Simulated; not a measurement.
## How the conductance of Ir/LiH/Pd changes with thickness

Wanted: T(E), the conductance and its decay constant for Ir/LiH/Pd. The lower electrode is Ir fcc(111), the upper one Pd fcc(111); the barrier is LiH rock salt(111) (H and H faces). In the first transport cell, after relaxation, the nearest pair of electrode and barrier is Ir–H at 1.88 Å, at a slant, at the lower face and Pd–H at 1.81 Å, at a slant, at the upper one. All share a net of side 2.737 Å, which strains the lower electrode by +0.0 %, the upper one by -1.8 % and the barrier by -3.5 %, against typed lattice constants near PBE's. The first steps treat the bulk electrodes alone.

Main program and level: unnamed code; PBE DFT, plane waves, PAW files, in the first sound run; inputs show where later runs differ.

### Step 1. The starting structure

The structure is cubic, space group Fm-3m (No. 225). The conventional cell has a = 3.870 Å, b = 3.870 Å, c = 3.870 Å, α = 90.00°, β = 90.00°, γ = 90.00°. Ir has 12 Ir at 2.74 Å nearest.

### Step 2. Layer spacing of the electrode, electrode Ir fcc(111)

The electrode is held to the junction's net and relaxed along the normal; its spacing is used for the ideal lead layers.

input.yaml reads:

```yaml
crystal:
  lattice:
    - [2.737, 0.0, 0.0]
    - [-1.3685, 2.3703115302, 0.0]
    - [0.0, 0.0, 6.7021848648]
  atoms:
    - { symbol: Ir, position: [0.0, 0.0, 0.0] }
    - { symbol: Ir, position: [0.3333333333, 0.6666666667, 0.3333333333] }
    - { symbol: Ir, position: [0.6666666667, 0.3333333333, 0.6666666667] }
kpoints:
  mp_grid: { grid: [18, 18, 5] }
scf:
  occupations: { method: fermi_dirac, width: 0.1 }
  max_iter: 150
hamiltonian:
  xc: pbe
relax:
  f_tol: 0.01
  max_steps: 40
  cell: { fix: [a, b, angles] }
```

On the command line:

```
$ dft run input.yaml --threads 4 --pin off --max-ram 10240MiB --backend cpu --events-out ev --progress --plain --runs-dir out
```

Numbers of over 12 decimals in the logs are rounded to 6 here.

Log:

```text
Engine: dft, aarch64-unknown-linux-gnu
Pseudopotentials: kind: paw
Pseudopotential: Ir, paw, valence charge 17, recommended cutoff 420 eV (normal), Ir.paw
Functional definition: PBE
  parameter kappa = 0.804
  parameter beta = 0.066725
  exchange = pbe_x(kappa = kappa, mu = beta*pi^2/3)
  correlation = pbe_c(beta = beta)
Crystal: 3 atoms, lattice volume = 43.481 Å³
Basis set: ecut = 420 eV, 857 PW (Γ), exchange–correlation on 40×40×90 points (8 copies of the dense FFT grid, shifted against one another)
Bands: 31, of which v1, the nominal top of the filled ones, is band 26 counted from 1 (25 counted from 0)
Symmetry: 36 space group operations
Space group: R-3m (ITA 166), of the structure as read, at distance tolerance 3.5e-5 Å
k-points: 165 of 1620
Non-local potential: Ir, projectors of the file, l = 0: 3, l = 1: 2, l = 2: 2, l = 3: 1
PAW form: soft (Blöchl's): semilocal exchange-correlation on the pseudo side does not see the compensation charge
PAW one-centre angular grid: Ir, 590 points (default); XC on 64 Gauss nodes
Initial density: superposition of atomic densities (neutral atoms: chi_scale 0, normalization atom), corrected by the library's trained network
Initial wavefunctions: pseudopotential atomic-orbital guess
Functional: x = pbe(κ = 0.804, μ = 0.219515), c = pbe(β = 0.066725)
SCF iter   1: F=—  HF=-35805.971465 eV  |F-HF|=—  |Δ(HF+E_count)|=         —  Δρ=3.92e-3  dr2=9.06e-4  ethr=1.77e-3  ⟨swp⟩=5.0  Hψ=17085  notcnv=0
preconditioner: auto → Kerker (q_TF=auto, 2.802 Å⁻¹)  [metal: Δε(μ)=0.004 eV  Ē_g=7.258 eV  σ=0.100 eV  W_gap=0.01  n_scr=10 (ndim 8)  ℏωp=29.3 eV  f_vac=0.000  D(μ)=2.81/eV (n_scr^D=36)]
SCF iter   2: F=—  HF=-35805.975490 eV  |F-HF|=—  |Δ(HF+E_count)|=   4.03e-3  Δρ=2.23e-3  dr2=3.10e-4  ethr=1.78e-6  ⟨swp⟩=2.9  Hψ=11251  notcnv=0
SCF iter   3: F=—  HF=-35805.976574 eV  |F-HF|=—  |Δ(HF+E_count)|=   1.08e-3  Δρ=1.48e-4  dr2=3.32e-6  ethr=6.09e-7  ⟨swp⟩=2.0  Hψ=7373  notcnv=0
SCF iter   4: F=—  HF=-35805.976538 eV  |F-HF|=—  |Δ(HF+E_count)|=   3.54e-5  Δρ=6.64e-5  dr2=6.85e-7  ethr=6.51e-9  ⟨swp⟩=2.4  Hψ=7209  notcnv=0
iter 5 did not close the SCF: its close was put off for the readings that it lacked (scf_convergence_deferred on its scf_iter line)
SCF iter   5: F=-35805.976539 eV  HF=-35805.976539 eV  |F-HF|=4.72e-9  |Δ(HF+E_count)|=   5.09e-7  Δρ=7.48e-6  dr2=1.27e-8  ethr=1.34e-9  ⟨swp⟩=2.0  Hψ=6959  notcnv=0
SCF iter   6: F=-35805.976539 eV  HF=-35805.976539 eV  |F-HF|=2.04e-10  |Δ(HF+E_count)|=   5.92e-9  Δρ=1.61e-6  dr2=8.06e-10  ethr=2.49e-11  ⟨swp⟩=1.8  Hψ=16202  notcnv=0
SCF 1 converged in 6 iterations: F = -35805.976539 eV  dr2 = 8.06e-10
  greatest PAW one-centre occupation: 1.000 electrons in one spin orbital (limit 2), on the Ir atom at site 2 (counted from 0), in its partial waves of l = 0
relax step   1: F+E_penalty+E_count = -35805.97653882 eV  Δ(F+E_penalty+E_count) = +0.000e0 eV  max|allowed force component| = 3.682e-27 eV/Å  Δτ_max = 0.0000 Å  P = +0.339 GPa  Ω = 43.481 Å³  fix = [a, b, alpha, beta, gamma]  reactions: a +0.191, b +0.191 GPa  (6 SCF iters, dr2 threshold 1.00e-7 eV, accepted)
Crystal: 3 atoms, lattice volume = 43.590 Å³
Initial density: handed on by an earlier stage of this run
Initial wavefunctions: those handed on with the density
iter 1 solved again at ethr=2.34e-8 eV; its pass at ethr=3.10e-3 eV (dr2=1.19e-5 eV) is discarded
SCF iter   1: F=—  HF=-35805.976362 eV  |F-HF|=—  |Δ(HF+E_count)|=         —  Δρ=2.41e-4  dr2=1.17e-5  ethr=2.34e-8  ⟨swp⟩=3.0  Hψ=24650  notcnv=0
preconditioner: auto → Kerker (q_TF=auto, 2.801 Å⁻¹)  [metal: Δε(μ)=0.007 eV  Ē_g=7.233 eV  σ=0.100 eV  W_gap=0.02  n_scr=10 (ndim 8)  ℏωp=29.2 eV  f_vac=0.000  D(μ)=2.82/eV (n_scr^D=36)]
SCF iter   2: F=—  HF=-35805.976334 eV  |F-HF|=—  |Δ(HF+E_count)|=   2.81e-5  Δρ=1.40e-4  dr2=4.34e-6  ethr=2.30e-8  ⟨swp⟩=1.0  Hψ=5115  notcnv=0
iter 3 did not close the SCF: its close was put off for the readings that it lacked (scf_convergence_deferred on its scf_iter line)
SCF iter   3: F=-35805.976333 eV  HF=-35805.976333 eV  |F-HF|=1.72e-8  |Δ(HF+E_count)|=   7.74e-7  Δρ=1.63e-5  dr2=7.51e-8  ethr=8.51e-9  ⟨swp⟩=2.4  Hψ=7496  notcnv=0
iter 4 did not close the SCF: its close was put off for the readings that it lacked (scf_convergence_deferred on its scf_iter line)
SCF iter   4: F=-35805.976333 eV  HF=-35805.976333 eV  |F-HF|=1.16e-10  |Δ(HF+E_count)|=   8.61e-9  Δρ=2.26e-6  dr2=9.48e-10  ethr=1.47e-10  ⟨swp⟩=2.2  Hψ=8008  notcnv=0
iter 5 did not close the SCF: its close was put off for the readings that it lacked (scf_convergence_deferred on its scf_iter line)
SCF iter   5: F=-35805.976333 eV  HF=-35805.976333 eV  |F-HF|=2.18e-11  |Δ(HF+E_count)|=  2.04e-10  Δρ=3.23e-7  dr2=2.28e-11  ethr=1.86e-12  ⟨swp⟩=2.4  Hψ=9144  notcnv=0
SCF iter   6: F=-35805.976333 eV  HF=-35805.976333 eV  |F-HF|=0.00e0  |Δ(HF+E_count)|=  7.28e-12  Δρ=5.93e-8  dr2=7.34e-13  ethr=1.00e-12  ⟨swp⟩=1.0  Hψ=10890  notcnv=0
SCF 2 converged in 6 iterations: F = -35805.976333 eV  dr2 = 7.34e-13
relax step   2: F+E_penalty+E_count = -35805.97633316 eV  Δ(F+E_penalty+E_count) = +2.057e-4 eV  max|allowed force component| = 9.843e-29 eV/Å  Δτ_max = 0.0000 Å  P = -0.523 GPa  Ω = 43.590 Å³  energy of the carried Pulay correction = -5.533e-5 eV  fix = [a, b, alpha, beta, gamma]  (6 SCF iters, dr2 threshold 3.00e-7 eV, rejected (line search))
Crystal: 3 atoms, lattice volume = 43.521 Å³
iter 1 solved again at ethr=9.67e-9 eV; its pass at ethr=3.10e-3 eV (dr2=4.93e-6 eV) is discarded
SCF iter   1: F=—  HF=-35805.976627 eV  |F-HF|=—  |Δ(HF+E_count)|=         —  Δρ=1.51e-4  dr2=4.59e-6  ethr=9.67e-9  ⟨swp⟩=3.0  Hψ=24629  notcnv=0
preconditioner: auto → Kerker (q_TF=auto, 2.801 Å⁻¹)  [metal: Δε(μ)=0.007 eV  Ē_g=7.249 eV  σ=0.100 eV  W_gap=0.02  n_scr=10 (ndim 8)  ℏωp=29.2 eV  f_vac=0.000  D(μ)=2.82/eV (n_scr^D=36)]
SCF iter   2: F=—  HF=-35805.976598 eV  |F-HF|=—  |Δ(HF+E_count)|=   2.87e-5  Δρ=8.78e-5  dr2=1.71e-6  ethr=9.01e-9  ⟨swp⟩=1.1  Hψ=5141  notcnv=0
SCF iter   3: F=—  HF=-35805.976598 eV  |F-HF|=—  |Δ(HF+E_count)|=   3.07e-7  Δρ=1.01e-5  dr2=2.87e-8  ethr=3.35e-9  ⟨swp⟩=2.4  Hψ=7506  notcnv=0
SCF iter   4: F=—  HF=-35805.976598 eV  |F-HF|=—  |Δ(HF+E_count)|=   3.00e-9  Δρ=1.46e-6  dr2=4.14e-10  ethr=5.62e-11  ⟨swp⟩=2.2  Hψ=8055  notcnv=0
iter 5 did not close the SCF: its close was put off for the readings that it lacked (scf_convergence_deferred on its scf_iter line)
SCF iter   5: F=-35805.976598 eV  HF=-35805.976598 eV  |F-HF|=7.28e-12  |Δ(HF+E_count)|=  4.37e-11  Δρ=1.93e-7  dr2=8.43e-12  ethr=1.00e-12  ⟨swp⟩=2.3  Hψ=8828  notcnv=0
SCF iter   6: F=-35805.976598 eV  HF=-35805.976598 eV  |F-HF|=1.46e-11  |Δ(HF+E_count)|=    0.00e0  Δρ=3.75e-8  dr2=2.98e-13  ethr=1.00e-12  ⟨swp⟩=4.0  Hψ=20703  notcnv=0
SCF 3 converged in 6 iterations: F = -35805.976598 eV  dr2 = 2.98e-13
relax step   3: F+E_penalty+E_count = -35805.97659807 eV  Δ(F+E_penalty+E_count) = -5.924e-5 eV  max|allowed force component| = 5.049e-29 eV/Å  Δτ_max = 0.0000 Å  P = +0.016 GPa  Ω = 43.521 Å³  energy of the carried Pulay correction = -2.062e-5 eV  fix = [a, b, alpha, beta, gamma]  reactions: a +0.026, b +0.026 GPa  (6 SCF iters, accepted)
Initial wavefunctions: pseudopotential atomic-orbital guess (no wavefunctions were taken with the density)
iter 1 solved again at ethr=1.02e-8 eV; its pass at ethr=3.10e-3 eV (dr2=5.22e-6 eV) is discarded
SCF iter   1: F=—  HF=-35805.976645 eV  |F-HF|=—  |Δ(HF+E_count)|=         —  Δρ=4.33e-6  dr2=1.39e-9  ethr=1.02e-8  ⟨swp⟩=4.2  Hψ=33615  notcnv=0
SCF iter   2: F=—  HF=-35805.976620 eV  |F-HF|=—  |Δ(HF+E_count)|=   2.54e-5  Δρ=1.99e-6  dr2=2.47e-10  ethr=2.73e-12  ⟨swp⟩=2.4  Hψ=10213  notcnv=0
iter 3 did not close the SCF: its close was put off for the readings that it lacked (scf_convergence_deferred on its scf_iter line)
SCF iter   3: F=-35805.976620 eV  HF=-35805.976620 eV  |F-HF|=2.18e-11  |Δ(HF+E_count)|=  1.02e-10  Δρ=3.90e-7  dr2=9.97e-12  ethr=1.00e-12  ⟨swp⟩=1.4  Hψ=6476  notcnv=0
iter 4 did not close the SCF: its close was put off for the readings that it lacked (scf_convergence_deferred on its scf_iter line)
SCF iter   4: F=-35805.976620 eV  HF=-35805.976620 eV  |F-HF|=2.18e-11  |Δ(HF+E_count)|=  7.28e-12  Δρ=3.44e-8  dr2=2.14e-13  ethr=1.00e-12  ⟨swp⟩=1.0  Hψ=5115  notcnv=0
iter 5 did not close the SCF: its close was put off for the readings that it lacked (scf_convergence_deferred on its scf_iter line)
SCF iter   5: F=-35805.976620 eV  HF=-35805.976620 eV  |F-HF|=2.91e-11  |Δ(HF+E_count)|=  1.46e-11  Δρ=6.66e-9  dr2=6.30e-15  ethr=1.00e-12  ⟨swp⟩=1.0  Hψ=5115  notcnv=0
iter 6 did not close the SCF: its close was put off for the readings that it lacked (scf_convergence_deferred on its scf_iter line)
SCF iter   6: F=-35805.976620 eV  HF=-35805.976620 eV  |F-HF|=7.28e-12  |Δ(HF+E_count)|=  2.18e-11  Δρ=1.64e-9  dr2=3.90e-16  ethr=1.00e-12  ⟨swp⟩=1.0  Hψ=5115  notcnv=0
SCF iter   7: F=-35805.976620 eV  HF=-35805.976620 eV  |F-HF|=7.28e-12  |Δ(HF+E_count)|=  7.28e-12  Δρ=4.72e-10  dr2=2.61e-17  ethr=1.00e-12  ⟨swp⟩=1.5  Hψ=11142  notcnv=0
SCF 4 converged in 7 iterations: F = -35805.976620 eV  dr2 = 2.61e-17
relax step   4: F+E_penalty+E_count = -35805.97661981 eV  Δ(F+E_penalty+E_count) = -2.174e-5 eV  max|allowed force component| = 8.257e-29 eV/Å  Δτ_max = 0.0000 Å  P = +0.015 GPa  Ω = 43.521 Å³  fix = [a, b, alpha, beta, gamma]  reactions: a +0.025, b +0.025 GPa  stress off target by 6.22e-3 GPa on what of the cell is left free  SCF on the basis re-selected at this cell (its energy is not comparable with the rows above)  (7 SCF iters)
basis re-selected at this cell: Δ(F+E_penalty+E_count) = -2.174e-5 eV, ΔP = -0.001 GPa vs the last step (what re-selecting the basis moved, of the pressure what is left beyond the Pulay correction that the steps carried, after the strain that the cell walked since its last selection, with what the two solves' SCF thresholds leave and, on support functions, any second-order correction that the steps lacked; it is no m [...]
SCF converged after 7 iterations
Free energy (F): -35805.976620 eV
Harris-Foulkes:  -35805.976620 eV  (|F-HF|=7.28e-12)
Internal energy: -35805.882990 eV  (E = F + TS)
E sigma→0 (E₀):  -35805.929805 eV
Entropy (-TS):   -0.093630 eV (-31.210 meV/atom)
Fermi energy:    25.012096 eV
--- Per-component energies (eV) ---
  E_band       = -282.386633
  E_kinetic    = 1867.243100
  E_local      = -3277.454399  (includes V_loc(G=0)·N_el)
  E_nonlocal   = 217.589767
  E_hartree    = 1252.622435
  E_xc         = -803.480215
  E_vxc        = -899.725976  (∫ρ·V_xc dr)
  E_paw        = -27669.976600  (= ΣΔE_a)
  E_vpaw       = -695.284154  (= ΣTr[D̂ρ^β])
  E_aug_tail   = 0.000161  (compensation charges beyond the density's cutoff)
  E_ewald      = -7392.427237
  E_smearing   = -0.093630  (= −TS)
  E_closure    = 0.000000  (closes the sum)
  Σ components = -35805.976620   (vs F -35805.976620, Δ=0.00e0)
--- Forces (eV/Å), atoms counted from 1 ---
  atom   1  Ir     0.00000000     0.00000000     0.00000000
  atom   2  Ir     0.00000000     0.00000000     0.00000000
  atom   3  Ir    -0.00000000     0.00000000     0.00000000
  max |Σ_I F_I| component: 1.56e-28 eV/Å
--- Stress (GPa, compression-positive) ---
        0.025323       0.000000       0.000000
        0.000000       0.025323      -0.000000
        0.000000      -0.000000      -0.006223
  P = ⅓ Tr σ = 0.0148 GPa (0.148 kbar)
--- Relaxed structure (3 steps of the walk, 2 accepted, 1 SCFs on fresh bases) ---
  F+E_penalty+E_count = -35805.97661981 eV   max|allowed force component| = 8.257e-29 eV/Å   (the final SCF, on the basis selected at the relaxed cell)
  cell:  # Å, volume = 43.5213 Å³
    - [2.737000, 0, 0]
    - [-1.368500, 2.370312, 0]
    - [0, 0, 6.708437]
  atoms:
    - { symbol: Ir, position: [0, 0, 0] }
    - { symbol: Ir, position: [0.333333, 0.666667, 0.333333] }
    - { symbol: Ir, position: [0.666667, 0.333333, 0.666667] }
```

It took 8.8 s on 4 threads of Arm Neoverse V1, shared host; peak memory 0.46 GiB; 34 s of CPU time.

Little changed from the start: no atom moved by 0.005 Å and no cell edge by 0.1 %.

Numbers from this step:

* free energy: -35805.9766 eV
* Fermi energy: 25.01 eV
* pressure: 0.01481 GPa

### Step 3. The strained electrode, electrode Pd fcc(111)

System of this step: Pd. It takes space group R-3m (No. 166, trigonal). Conventional cell: a = 2.737 Å, b = 2.737 Å, c = 6.908 Å, α = 90.00°, β = 90.00°, γ = 120.00°. Pd has 12 Pd at 2.74 to 2.79 Å nearest.

The electrode is held to the junction's net and relaxed along the normal; its spacing is used for the ideal lead layers.

input.yaml, the sections that differ from step 2:

```yaml
crystal:
  lattice:
    - [2.737, 0.0, 0.0]
    - [-1.3685, 2.3703115302, 0.0]
    - [0.0, 0.0, 6.9082989109]
  atoms:
    - { symbol: Pd, position: [0.0, 0.0, 0.0] }
    - { symbol: Pd, position: [0.3333333333, 0.6666666667, 0.3333333333] }
    - { symbol: Pd, position: [0.6666666667, 0.3333333333, 0.6666666667] }
# kpoints, scf, hamiltonian, relax: as in step 2
```

Log:

```text
[...]
Crystal: 3 atoms, lattice volume = 44.818 Å³
Basis set: ecut = 420 eV, 869 PW (Γ), exchange–correlation on 40×40×96 points (8 copies of the dense FFT grid, shifted against one another)
Bands: 33, of which v1, the nominal top of the filled ones, is band 27 counted from 1 (26 counted from 0)
Symmetry: 36 space group operations
[...]
k-points: 165 of 1620
[...]
SCF iter   1: F=—  HF=-20918.627347 eV  |F-HF|=—  |Δ(HF+E_count)|=         —  Δρ=3.59e-3  dr2=4.22e-3  ethr=1.77e-3  ⟨swp⟩=5.3  Hψ=22036  notcnv=0
[...]
SCF iter   6: F=-20918.627456 eV  HF=-20918.627456 eV  |F-HF|=1.45e-9  |Δ(HF+E_count)|=   3.12e-8  Δρ=3.94e-6  dr2=4.11e-9  ethr=1.84e-10  ⟨swp⟩=2.3  Hψ=16248  notcnv=0
SCF 1 converged in 6 iterations: F = -20918.627456 eV  dr2 = 4.11e-9
[...]
relax step   1: F+E_penalty+E_count = -20918.62745608 eV  Δ(F+E_penalty+E_count) = +0.000e0 eV  max|allowed force component| = 1.148e-26 eV/Å  Δτ_max = 0.0000 Å  P = +5.068 GPa  Ω = 44.818 Å³  fix = [a, b, alpha, beta, gamma]  reactions: a +6.734, b +6.734 GPa  (6 SCF iters, dr2 threshold 1.00e-7 eV, accepted)
Crystal: 3 atoms, lattice volume = 45.197 Å³
Basis set: ecut = 420 eV, 881 PW (Γ), exchange–correlation on 40×40×96 points (8 copies of the dense FFT grid, shifted against one another)
[...]
SCF iter   6: F=-20918.628672 eV  HF=-20918.628672 eV  |F-HF|=5.64e-10  |Δ(HF+E_count)|=   1.31e-8  Δρ=3.81e-6  dr2=4.93e-9  ethr=7.88e-11  ⟨swp⟩=2.0  Hψ=14173  notcnv=0
SCF 2 converged in 6 iterations: F = -20918.628672 eV  dr2 = 4.93e-9
relax step   2: F+E_penalty+E_count = -20918.62867212 eV  Δ(F+E_penalty+E_count) = -1.216e-3 eV  max|allowed force component| = 8.102e-27 eV/Å  Δτ_max = 0.0000 Å  P = +3.592 GPa  Ω = 45.197 Å³  energy of the carried Pulay correction = -1.552e-4 eV  fix = [a, b, alpha, beta, gamma]  reactions: a +5.662, b +5.662 GPa  (6 SCF iters, dr2 threshold 3.00e-7 eV, accepted)
Crystal: 3 atoms, lattice volume = 45.106 Å³
[...]
SCF iter   6: F=-20918.628869 eV  HF=-20918.628869 eV  |F-HF|=1.46e-11  |Δ(HF+E_count)|=   1.35e-9  Δρ=6.85e-7  dr2=1.47e-10  ethr=5.87e-12  ⟨swp⟩=1.0  Hψ=11788  notcnv=0
SCF 3 converged in 6 iterations: F = -20918.628869 eV  dr2 = 1.47e-10
relax step   3: F+E_penalty+E_count = -20918.62886932 eV  Δ(F+E_penalty+E_count) = -1.972e-4 eV  max|allowed force component| = 4.234e-27 eV/Å  Δτ_max = 0.0000 Å  P = +3.936 GPa  Ω = 45.106 Å³  energy of the carried Pulay correction = -1.181e-4 eV  fix = [a, b, alpha, beta, gamma]  reactions: a +5.912, b +5.912 GPa  (6 SCF iters, dr2 threshold 3.00e-7 eV, accepted)
[...]
SCF iter   8: F=-20918.628975 eV  HF=-20918.628975 eV  |F-HF|=7.28e-12  |Δ(HF+E_count)|=  7.28e-12  Δρ=4.88e-10  dr2=8.01e-17  ethr=1.00e-12  ⟨swp⟩=2.0  Hψ=13979  notcnv=0
SCF 4 converged in 8 iterations: F = -20918.628975 eV  dr2 = 8.01e-17
relax step   4: F+E_penalty+E_count = -20918.62897470 eV  Δ(F+E_penalty+E_count) = -1.054e-4 eV  max|allowed force component| = 4.610e-29 eV/Å  Δτ_max = 0.0000 Å  P = +3.933 GPa  Ω = 45.106 Å³  fix = [a, b, alpha, beta, gamma]  reactions: a +5.910, b +5.910 GPa  stress off target by 2.22e-2 GPa on what of the cell is left free  SCF on the basis re-selected at this cell (its energy is not comparable with the rows above)  (8 SCF iters)
[...]
SCF converged after 8 iterations
Free energy (F): -20918.628975 eV
[...]
Internal energy: -20918.443096 eV  (E = F + TS)
E sigma→0 (E₀):  -20918.536035 eV
Entropy (-TS):   -0.185879 eV (-61.960 meV/atom)
Fermi energy:    19.340567 eV
[...]
--- Stress (GPa, compression-positive) ---
        5.909893       0.000000       0.000000
       -0.000000       5.909893       0.000000
        0.000000       0.000000      -0.022183
  P = ⅓ Tr σ = 3.9325 GPa (39.325 kbar)
--- Relaxed structure (3 steps of the walk, 3 accepted, 1 SCFs on fresh bases) ---
[...]
cell:  # Å, volume = 45.1059 Å³
    - [2.737000, 0, 0]
    - [-1.368500, 2.370312, 0]
    - [0, 0, 6.952689]
  atoms:
    - { symbol: Pd, position: [0, 0, 0] }
    - { symbol: Pd, position: [0.333333, 0.666667, 0.333333] }
    - { symbol: Pd, position: [0.666667, 0.333333, 0.666667] }
```

Wall time 9 s (4 threads); peak memory 0.46 GiB.

The steps of the relaxation:

```csv
step,energy less that of the first step (eV),largest force component (eV/Å),pressure (GPa),volume (Å³)
1,0.0000,0.0000,5.07,44.82
2,-0.0012,0.0000,3.59,45.20
3,-0.0014,0.0000,3.94,45.11
4*,-0.0015,0.0000,3.93,45.11
```

Relaxation steps marked * repeat the geometry before them on a plane-wave basis chosen anew for their cell, so energy and pressure can jump there.

Forces are held to the 36 operations that the run works with; a distortion that breaks them can't arise in this run.

```csv
"conventional cell, symmetrised",before,after,change
a (Å),2.737,2.737,+0.0 %
b (Å),2.737,2.737,+0.0 %
c (Å),6.908,6.953,+0.6 %
volume (Å³/atom),14.94,15.04,+0.6 %
```

The relaxed structure:

```
Pd
1.0
     2.73700    0.00000    0.00000
    -1.36850    2.37031    0.00000
     0.00000    0.00000    6.95269
Pd
3
Direct
  0.00000 0.00000 0.00000
  0.33333 0.66667 0.33333
  0.66667 0.33333 0.66667
```

Numbers from this step:

* free energy: -20918.6290 eV
* Fermi energy: 19.34 eV
* pressure: 3.933 GPa

(Part 1 of 6 ends here.)

[Logs are printed without paths, hosts, clocks, repeated set-up lines and the standing remarks that a program may print on its own settings, such as how far it seeks lower states.]

[Hosts, paths, dates, database ids (printed as entryN), source tags and the programs' standing remarks are cut or masked in the printed files.]
